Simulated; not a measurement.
# armchair graphene nanoribbon (N = 8, H edges): bands under strain, part 2 of 3

Wanted: the relaxed geometry and the bands of the armchair graphene nanoribbon (N = 8, H edges).

DFT PBE, plane waves, PAW; relaxation of a wire's period (the session's first sound run).

So far. Step 2 (Relaxing the period): The cell's length comes to 4.296 Å with spin left out.

### 3. The perfect wire

This step: DFT PBE, plane waves, PAW; bands of a perfect wire.

At the relaxed period the bands are computed along the axis; those that cross an energy going forward count the channels that a perfect wire would open there.

File input.yaml:

```yaml
crystal:
  lattice:
    - [17.462, 0.0, 0.0]
    - [0.0, 7.0, 0.0]
    - [0.0, 0.0, 4.2961257637]
  atoms:
    - { symbol: C, position: [0.254439002, 0.5, 0.007192196] }
    - { symbol: C, position: [0.393956861, 0.5, 0.999902275] }
    - { symbol: C, position: [0.535233506, 0.5, 0.000606498] }
    - { symbol: C, position: [0.676549831, 0.5, 0.999388981] }
    - { symbol: C, position: [0.254439002, 0.5, 0.326141137] }
    - { symbol: C, position: [0.393956861, 0.5, 0.333431058] }
    - { symbol: C, position: [0.535233506, 0.5, 0.332726836] }
    - { symbol: C, position: [0.676549831, 0.5, 0.333944352] }
    - { symbol: H, position: [0.800443351, 0.5, 0.387668436] }
    - { symbol: H, position: [0.19953299, 0.5, 0.445664897] }
    - { symbol: C, position: [0.32342651, 0.5, 0.499388981] }
    - { symbol: C, position: [0.464742836, 0.5, 0.500606498] }
    - { symbol: C, position: [0.606019481, 0.5, 0.499902275] }
    - { symbol: C, position: [0.74553734, 0.5, 0.507192196] }
    - { symbol: C, position: [0.32342651, 0.5, 0.833944352] }
    - { symbol: C, position: [0.464742836, 0.5, 0.832726836] }
    - { symbol: C, position: [0.606019481, 0.5, 0.833431058] }
    - { symbol: C, position: [0.74553734, 0.5, 0.826141137] }
    - { symbol: H, position: [0.19953299, 0.5, 0.887668436] }
    - { symbol: H, position: [0.800443351, 0.5, 0.945664897] }
kpoints:
  mp_grid: { grid: [1, 1, 19] }
  band_path: { path: ["Γ", Z], npoints: 90 }
scf:
  occupations: { method: fermi_dirac, width: 0.05 }
hamiltonian:
  xc: pbe
output:
  dos: { e_range: [-5, 4] }
  write_potential: true
  write_density: true
  volumetric_format: npy
```

On the command line:

```bash
dft run input.yaml --threads 4 --pin off --max-ram 16384MiB --backend cpu --events-out ev --progress --plain --runs-dir out
```

Numbers of over 12 decimals in the logs are rounded to 6 here.

The log of the run:

```text
[...]
Crystal: 20 atoms, lattice volume = 525.133 Å³
Basis set: ecut = 420 eV, 10295 PW (Γ)
Bands: 54, of which v1, the nominal top of the filled ones, is band 34 counted from 1 (33 counted from 0)
Symmetry: 8 space group operations
[...]
k-points: 10 of 19
[...]
SCF iter   1: F=—  HF=-4078.275583 eV  |F-HF|=—  |Δ(HF+E_count)|=         —  Δρ=2.46e-3  dr2=1.17e-1  ethr=1.77e-3  ⟨swp⟩=10.1  Hψ=3248  notcnv=0  defer=84
[...]
SCF iter   8: F=-4078.251568 eV  HF=-4078.251568 eV  |F-HF|=7.80e-9  |Δ(HF+E_count)|=   1.21e-7  Δρ=2.32e-6  dr2=2.86e-8  ethr=1.47e-10  ⟨swp⟩=29.2  Hψ=3645  notcnv=0
the search or the solves at the SCF's close seem to have found levels that the self-consistency loop had missed (the run counts 1). By its estimate they hold under 1e-12 electrons; where the run keeps them, the occupations were computed again with them
SCF 1 converged in 8 iterations: F = -4078.251568 eV  dr2 = 2.86e-8
[...]
NSCF: frozen V_eff on 91 k-points
WARN: The output density's exchange-correlation potential varies sharply where the density is thin. Do not read a vacuum level from v_tot or v_xc, or from such a field of the output density. On a cell that repeats whose density bears no net charge and no dipole along the vacuum's axis use v_es (v_loc + v_h of the components); under efield.dipole_correction with no amplitude use v_es + v_field, which holds any externa [...]
SCF converged after 8 iterations
Free energy (F): -4078.251568 eV
[...]
Internal energy: -4078.248773 eV  (E = F + TS)
E sigma→0 (E₀):  -4078.250170 eV
Entropy (-TS):   -0.002795 eV (-0.140 meV/atom)
Fermi energy:    -0.805530 eV
[...]
--- Band table (eV; the first three rows and the last of 10) ---
  k-point 0: bands = [... 30 lower, -2.8646, -2.6759, -2.0433, -0.9323, -0.6787, 0.3059, 0.7944, 1.1536, ... 16 higher]
  k-point 1: bands = [... 30 lower, -2.9719, -2.6813, -2.1742, -1.2421, -0.3763, 0.4475, 0.9236, 1.1363, ... 16 higher]
  k-point 2: bands = [... 30 lower, -3.2555, -2.7039, -2.4925, -1.6547, 0.0148, 0.8018, 1.0895, 1.2718, ... 16 higher]
  k-point 9: bands = [... 30 lower, -4.6939, -4.3943, -3.5067, -3.3435, 1.2022, 1.3899, 2.6659, 3.0457, ... 16 higher]
```

Run time: 33 s. Hardware: 4 threads of Arm Neoverse V1, shared host; peak memory 1.6 GiB; 2.1 min of CPU time.

Reading the cycles: dr2 is the Hartree energy of the density residual (eV), the measure of convergence; HF is the Harris–Foulkes estimate of the energy, which meets the free energy F at convergence.

This step gave:

| Item | Value |
| --- | --- |
| band gap | 0.2537 eV |

Electronic bands along the path, in eV, zero at the Fermi level:

| point | band 31 | band 32 | band 33 | band 34 | band 35 | band 36 | band 37 | band 38 |
| --- | --- | --- | --- | --- | --- | --- | --- | --- |
| Γ | -2.06 | -1.87 | -1.24 | -0.13 | 0.13 | 1.11 | 1.60 | 1.96 |
| halfway | -3.37 | -2.91 | -2.00 | -1.99 | 1.74 | 1.87 | 2.98 | 3.16 |
| Z | -3.74 | -3.74 | -2.62 | -2.62 | 2.10 | 2.10 | 3.66 | 3.66 |

The gap is 0.254 eV, with spin left out.

On this path the gap is direct, 0.25 eV, with the valence top at Γ and the conduction bottom at Γ.

### 4. Strain along the wire, period over the relaxed period 0.96, k-mesh 1×1×15

This step: DFT PBE, plane waves, PAW; relaxation at a fixed period.

The period is set to 0.96 times the relaxed one and the atoms relax within it: strain changes bond lengths and angles, which shifts the bands against each other. Against the first PBE run of this kind, the mesh along the wire has 15 points against 19.

The cell differs from the one that the last finished run ended in (c 4.296 → 4.124 Å).

Changes to input.yaml since step 3:

```diff
@@ -4,3 +4,3 @@
     - [0.0, 7.0, 0.0]
-    - [0.0, 0.0, 4.2961257637]
+    - [0.0, 0.0, 4.1242807332]
   atoms:
@@ -27,3 +27,3 @@
 kpoints:
-  mp_grid: { grid: [1, 1, 19] }
+  mp_grid: { grid: [1, 1, 15] }
   band_path: { path: ["Γ", Z], npoints: 90 }
@@ -33,6 +33,6 @@
   xc: pbe
+relax:
+  max_steps: 40
+  f_tol: 0.02
 output:
-  dos: { e_range: [-5, 4] }
-  write_potential: true
-  write_density: true
-  volumetric_format: npy
+  stress: true
```

The log of the run:

```text
Warning: output.stress: scf.convergence.dr2_threshold = 1e-7 eV (the SCF's general default) is looser than the 2e-9 eV advised for a printed stress (1e-10 eV for each atom of the cell: 20). What an SCF threshold leaves in a stress goes as its square root, and in the free energy as the threshold itself, and one threshold admits the most on a small cell: [figures from the program's tests cut] Every solve of this run an [...]
[...]
Crystal: 20 atoms, lattice volume = 504.127 Å³
Basis set: ecut = 420 eV, 9849 PW (Γ), exchange–correlation on 240×96×60 points (8 copies of the dense FFT grid, shifted against one another)
Bands: 54, of which v1, the nominal top of the filled ones, is band 34 counted from 1 (33 counted from 0)
Symmetry: 8 space group operations
[...]
k-points: 8 of 15
[...]
SCF iter   1: F=—  HF=-4077.430084 eV  |F-HF|=—  |Δ(HF+E_count)|=         —  Δρ=2.45e-3  dr2=9.51e-2  ethr=1.77e-3  ⟨swp⟩=9.4  Hψ=2529  notcnv=0  defer=68
[...]
SCF iter   7: F=-4077.414879 eV  HF=-4077.414879 eV  |F-HF|=1.99e-7  |Δ(HF+E_count)|=   4.13e-6  Δρ=7.63e-6  dr2=3.63e-7  ethr=5.20e-9  ⟨swp⟩=3.0  Hψ=1323  notcnv=0
SCF 1 converged in 7 iterations: F = -4077.414879 eV  dr2 = 3.63e-7
[...]
relax step   1: F+E_penalty+E_count = -4077.41487867 eV  Δ(F+E_penalty+E_count) = +0.000e0 eV  max|allowed force component| = 1.661e0 eV/Å  Δτ_max = 0.0000 Å  (7 SCF iters, dr2 threshold 1.00e-5 eV, accepted)
[...]
SCF iter   6: F=-4077.540282 eV  HF=-4077.540281 eV  |F-HF|=2.75e-7  |Δ(HF+E_count)|=   3.57e-7  Δρ=2.04e-5  dr2=1.44e-6  ethr=2.80e-8  ⟨swp⟩=4.0  Hψ=1157  notcnv=0
SCF 2 converged in 6 iterations: F = -4077.540282 eV  dr2 = 1.44e-6
[...]
relax step   2: F+E_penalty+E_count = -4077.54028151 eV  Δ(F+E_penalty+E_count) = -1.254e-1 eV  max|allowed force component| = 3.874e-1 eV/Å  Δτ_max = 0.0429 Å  (6 SCF iters, dr2 threshold 1.00e-4 eV, accepted)
SCF iter   1: F=—  HF=-4077.558540 eV  |F-HF|=—  |Δ(HF+E_count)|=         —  Δρ=2.08e-3  dr2=1.20e-2  ethr=2.08e-4  ⟨swp⟩=4.4  Hψ=1045  notcnv=0  defer=96
[...]
SCF iter   5: F=-4077.555636 eV  HF=-4077.555642 eV  |F-HF|=5.88e-6  |Δ(HF+E_count)|=   2.15e-5  Δρ=3.09e-5  dr2=8.17e-6  ethr=1.38e-8  ⟨swp⟩=4.0  Hψ=1479  notcnv=0
SCF 3 converged in 5 iterations: F = -4077.555636 eV  dr2 = 8.17e-6
[...]
relax step   3: F+E_penalty+E_count = -4077.55563628 eV  Δ(F+E_penalty+E_count) = -1.535e-2 eV  max|allowed force component| = 8.146e-2 eV/Å  Δτ_max = 0.0169 Å  (5 SCF iters, dr2 threshold 9.38e-6 eV, accepted)
[...]
relax step   4: F+E_penalty+E_count = -4077.55594878 eV  Δ(F+E_penalty+E_count) = -3.125e-4 eV  max|allowed force component| = 1.715e-2 eV/Å  Δτ_max = 0.0035 Å  (5 SCF iters, dr2 threshold 4.15e-7 eV, accepted)
[...]
SCF iter   3: F=-4077.555949 eV  HF=-4077.555949 eV  |F-HF|=3.55e-11  |Δ(HF+E_count)|=   3.07e-9  Δρ=9.17e-7  dr2=2.78e-9  ethr=1.72e-11  ⟨swp⟩=2.0  Hψ=1138  notcnv=0
SCF 5 converged in 3 iterations: F = -4077.555949 eV  dr2 = 2.78e-9
relax step   5: F+E_penalty+E_count = -4077.55594880 eV  Δ(F+E_penalty+E_count) = -1.717e-8 eV  max|allowed force component| = 1.708e-2 eV/Å  Δτ_max = 0.0000 Å  (3 SCF iters, accepted)
[...]
the band table was solved once a step of the walk had ended and its energy, with any forces and stress, was formed, with the checks that follow a solve (3109 applications of the Hamiltonian). They found nothing against the state; the energy, forces and stress were not computed again (output.eigenvalues in the input reference)
[...]
SCF converged after 3 iterations
Free energy (F): -4077.555949 eV
[...]
Internal energy: -4077.555869 eV  (E = F + TS)
E sigma→0 (E₀):  -4077.555909 eV
Entropy (-TS):   -0.000080 eV (-0.004 meV/atom)
Fermi energy:    -0.549236 eV
[...]
--- Forces (eV/Å), atoms counted from 1 ---
  atom   1  C      0.01289848    -0.00000000     0.00705486
  atom   2  C      0.00285424     0.00000000     0.01148933
  atom   3  C     -0.00370021     0.00000000     0.00192055
  atom   4  C      0.00396426     0.00000000     0.00294882
  atom   5  C      0.01289848     0.00000000    -0.00705486
  atom   6  C      0.00285424     0.00000000    -0.01148933
  atom   7  C     -0.00370021     0.00000000    -0.00192055
  atom   8  C      0.00396426     0.00000000    -0.00294882
  atom   9  H      0.01708273     0.00000000    -0.00769634
  atom  10  H     -0.01708273     0.00000000     0.00769634
  atom  11  C     -0.00396426     0.00000000     0.00294882
  atom  12  C      0.00370021     0.00000000     0.00192055
  atom  13  C     -0.00285424     0.00000000     0.01148933
  atom  14  C     -0.01289848    -0.00000000     0.00705486
  atom  15  C     -0.00396426     0.00000000    -0.00294882
  atom  16  C      0.00370021     0.00000000    -0.00192055
  atom  17  C     -0.00285424     0.00000000    -0.01148933
  atom  18  C     -0.01289848     0.00000000    -0.00705486
  atom  19  H     -0.01708273     0.00000000    -0.00769634
  atom  20  H      0.01708273     0.00000000     0.00769634
  max |Σ_I F_I| component: 6.94e-18 eV/Å
--- Stress (GPa, compression-positive) ---
        0.051406       0.000000       0.000000
        0.000000       0.114215       0.000000
        0.000000       0.000000      10.985426
  P = ⅓ Tr σ = 3.7170 GPa (37.170 kbar)
--- Band table (eV; the first three rows and the last of 8) ---
  k-point 0: bands = [... 30 lower, -2.7283, -2.3577, -1.5514, -0.9113, -0.1870, 0.4954, 1.1122, 1.6091, ... 16 higher]
  k-point 1: bands = [... 30 lower, -2.7310, -2.5610, -1.8046, -1.1932, 0.0717, 0.7571, 1.3484, 1.5642, ... 16 higher]
  k-point 2: bands = [... 30 lower, -3.0523, -2.7449, -2.3492, -1.6882, 0.5027, 1.3284, 1.4478, 1.9370, ... 16 higher]
  k-point 7: bands = [... 30 lower, -4.6888, -4.2737, -3.5197, -3.2980, 1.3421, 1.5908, 2.8022, 3.3039, ... 16 higher]
--- Relaxed structure (5 steps of the walk, 5 accepted, 0 SCFs on fresh bases) ---
  F+E_penalty+E_count = -4077.55594880 eV   max|allowed force component| = 1.708e-2 eV/Å
  atoms:
    - { symbol: C, position: [0.251855, 0.5, 0.00344372] }
    - { symbol: C, position: [0.393103, 0.5, 0.998168] }
    - { symbol: C, position: [0.535602, 0.5, -0.000794002] }
    - { symbol: C, position: [0.677845, 0.5, 0.997826] }
    - { symbol: C, position: [0.251855, 0.5, 0.329890] }
    - { symbol: C, position: [0.393103, 0.5, 0.335166] }
    - { symbol: C, position: [0.535602, 0.5, 0.334127] }
    - { symbol: C, position: [0.677845, 0.5, 0.335507] }
    - { symbol: H, position: [0.802305, 0.5, 0.375860] }
    - { symbol: H, position: [0.197672, 0.5, 0.457473] }
    - { symbol: C, position: [0.322132, 0.5, 0.497826] }
    - { symbol: C, position: [0.464375, 0.5, 0.499206] }
    - { symbol: C, position: [0.606873, 0.5, 0.498168] }
    - { symbol: C, position: [0.748121, 0.5, 0.503444] }
    - { symbol: C, position: [0.322132, 0.5, 0.835507] }
    - { symbol: C, position: [0.464375, 0.5, 0.834127] }
    - { symbol: C, position: [0.606873, 0.5, 0.835166] }
    - { symbol: C, position: [0.748121, 0.5, 0.829890] }
    - { symbol: H, position: [0.197672, 0.5, 0.875860] }
    - { symbol: H, position: [0.802305, 0.5, 0.957473] }
```

It took 41 s on 4 threads; peak memory 1.6 GiB; 2.5 min of CPU time.

The steps of the relaxation:

| step | energy less that of the first step (eV) | largest force component (eV/Å) |
| --- | --- | --- |
| 1 | 0.0000 | 1.6612 |
| 2 | -0.1254 | 0.3874 |
| 3 | -0.1408 | 0.0815 |
| 4 | -0.1411 | 0.0172 |
| 5 | -0.1411 | 0.0171 |

Forces are held to the 8 operations that the run works with; a distortion that breaks them can't arise in this run.

The atoms that moved most (Å):

| atom | dx | dy | dz | length |
| --- | --- | --- | --- | --- |
| H20 | 0.033 | 0.000 | 0.049 | 0.059 |
| H9 | 0.033 | 0.000 | -0.049 | 0.059 |
| H10 | -0.033 | 0.000 | 0.049 | 0.059 |
| H19 | -0.033 | 0.000 | -0.049 | 0.059 |
| C5 | -0.045 | 0.000 | 0.015 | 0.048 |
| C1 | -0.045 | 0.000 | -0.015 | 0.048 |
| C18 | 0.045 | 0.000 | 0.015 | 0.048 |
| C14 | 0.045 | 0.000 | -0.015 | 0.048 |

Final coordinates:

```xyz
20
Lattice="17.4620 0.0000 0.0000 0.0000 7.0000 0.0000 0.0000 0.0000 4.1243" Properties=species:S:1:pos:R:3
C     4.3979    3.5000    0.0142
C     6.8644    3.5000    4.1167
C     9.3527    3.5000   -0.0033
C    11.8365    3.5000    4.1153
C     4.3979    3.5000    1.3606
C     6.8644    3.5000    1.3823
C     9.3527    3.5000    1.3780
C    11.8365    3.5000    1.3837
H    14.0098    3.5000    1.5502
H     3.4517    3.5000    1.8867
C     5.6251    3.5000    2.0532
C     8.1089    3.5000    2.0589
C    10.5972    3.5000    2.0546
C    13.0637    3.5000    2.0763
C     5.6251    3.5000    3.4459
C     8.1089    3.5000    3.4402
C    10.5972    3.5000    3.4445
C    13.0637    3.5000    3.4227
H     3.4517    3.5000    3.6123
H    14.0098    3.5000    3.9489
```

Numbers from this step:

```
band gap : 0.7243 eV
```

Electronic bands along the path, in eV, zero at the Fermi level:

| point | band 31 | band 32 | band 33 | band 34 | band 35 | band 36 | band 37 | band 38 |
| --- | --- | --- | --- | --- | --- | --- | --- | --- |
| Γ | -2.18 | -1.81 | -1.00 | -0.36 | 0.36 | 1.04 | 1.66 | 2.16 |
| halfway | -3.57 | -2.92 | -2.26 | -2.08 | 1.76 | 1.83 | 3.02 | 3.06 |
| Z | -3.94 | -3.94 | -2.86 | -2.86 | 2.00 | 2.00 | 3.60 | 3.60 |

The gap is 0.724 eV, against 0.254 eV under PBE at the relaxed period.

### 5. At a strained period, period over the relaxed period 0.98, k-mesh 1×1×15

The period is set to 0.98 times the relaxed one and the atoms relax within it: strain changes bond lengths and angles, which shifts the bands against each other. Against the first PBE run of this kind, the mesh along the wire has 15 points against 19.

The cell differs from the one that the last finished run ended in (c 4.124 → 4.210 Å).

Changes to input.yaml since step 4:

```diff
@@ -4,3 +4,3 @@
     - [0.0, 7.0, 0.0]
-    - [0.0, 0.0, 4.1242807332]
+    - [0.0, 0.0, 4.2102032485]
   atoms:
```

The log of the run:

```text
[...]
Crystal: 20 atoms, lattice volume = 514.630 Å³
Basis set: ecut = 420 eV, 10035 PW (Γ), exchange–correlation on 240×96×60 points (8 copies of the dense FFT grid, shifted against one another)
Bands: 54, of which v1, the nominal top of the filled ones, is band 34 counted from 1 (33 counted from 0)
Symmetry: 8 space group operations
[...]
- { symbol: H, position: [0.801333, 0.5, 0.381466] }
    - { symbol: H, position: [0.198644, 0.5, 0.451867] }
[...]
- { symbol: C, position: [0.322818, 0.5, 0.834561] }
    - { symbol: C, position: [0.464554, 0.5, 0.833256] }
    - { symbol: C, position: [0.606430, 0.5, 0.834200] }
    - { symbol: C, position: [0.746817, 0.5, 0.827941] }
    - { symbol: H, position: [0.198644, 0.5, 0.881466] }
    - { symbol: H, position: [0.801333, 0.5, 0.951867] }
[key lines of the parts left out:]
SCF converged after 5 iterations
Free energy (F): -4078.083120 eV
Fermi energy:    -0.681522 eV
P = ⅓ Tr σ = 1.7742 GPa (17.742 kbar)
```

The job ended after 38 s (4 threads; peak memory 1.7 GiB; 2.3 min of CPU time).

Relaxation path:

| step | energy less that of the first step (eV) | largest force component (eV/Å) |
| --- | --- | --- |
| 1 | 0.0000 | 0.7019 |
| 2 | -0.0283 | 0.1657 |
| 3 | -0.0315 | 0.0350 |
| 4 | -0.0316 | 0.0019 |

Forces are held to the 8 operations that the run works with; a distortion that breaks them can't arise in this run.

The atoms that moved most (Å):

| atom | dx | dy | dz | length |
| --- | --- | --- | --- | --- |
| H20 | 0.016 | 0.000 | 0.026 | 0.030 |
| H9 | 0.016 | 0.000 | -0.026 | 0.030 |
| H10 | -0.016 | 0.000 | 0.026 | 0.030 |
| H19 | -0.016 | 0.000 | -0.026 | 0.030 |
| C5 | -0.022 | 0.000 | 0.008 | 0.024 |
| C1 | -0.022 | 0.000 | -0.008 | 0.024 |
| C18 | 0.022 | 0.000 | 0.008 | 0.024 |
| C14 | 0.022 | 0.000 | -0.008 | 0.024 |

The relaxed structure:

```xyz
20
Lattice="17.4620 0.0000 0.0000 0.0000 7.0000 0.0000 0.0000 0.0000 4.2102" Properties=species:S:1:pos:R:3
C     4.4207    3.5000    0.0227
C     6.8721    3.5000    4.2066
C     9.3495    3.5000    0.0003
C    11.8245    3.5000    4.2050
C     4.4207    3.5000    1.3807
C     6.8721    3.5000    1.4071
C     9.3495    3.5000    1.4031
C    11.8245    3.5000    1.4086
H    13.9929    3.5000    1.6060
H     3.4687    3.5000    1.9025
C     5.6370    3.5000    2.0999
C     8.1120    3.5000    2.1054
C    10.5895    3.5000    2.1015
C    13.0409    3.5000    2.1278
C     5.6370    3.5000    3.5137
C     8.1120    3.5000    3.5082
C    10.5895    3.5000    3.5122
C    13.0409    3.5000    3.4858
H     3.4687    3.5000    3.7112
H    13.9929    3.5000    4.0076
```

The electronic bands at the labelled points (eV, zero at the Fermi level):

| point | band 31 | band 32 | band 33 | band 34 | band 35 | band 36 | band 37 | band 38 |
| --- | --- | --- | --- | --- | --- | --- | --- | --- |
| Γ | -2.02 | -1.93 | -1.12 | -0.25 | 0.25 | 1.08 | 1.62 | 2.06 |
| halfway | -3.50 | -2.91 | -2.13 | -2.03 | 1.75 | 1.85 | 3.02 | 3.10 |
| Z | -3.84 | -3.84 | -2.74 | -2.74 | 2.06 | 2.06 | 3.64 | 3.64 |

The gap is 0.493 eV, against 0.254 eV under PBE at the relaxed period.

(Continued in part 3 of 3.)

[Logs are printed without paths, hosts, clocks, repeated set-up lines and the standing remarks that a program may print on its own settings, such as how far it seeks lower states.]

[Hosts, paths, dates, database ids (printed as entryN), source tags and the programs' standing remarks are cut or masked in the printed files.]
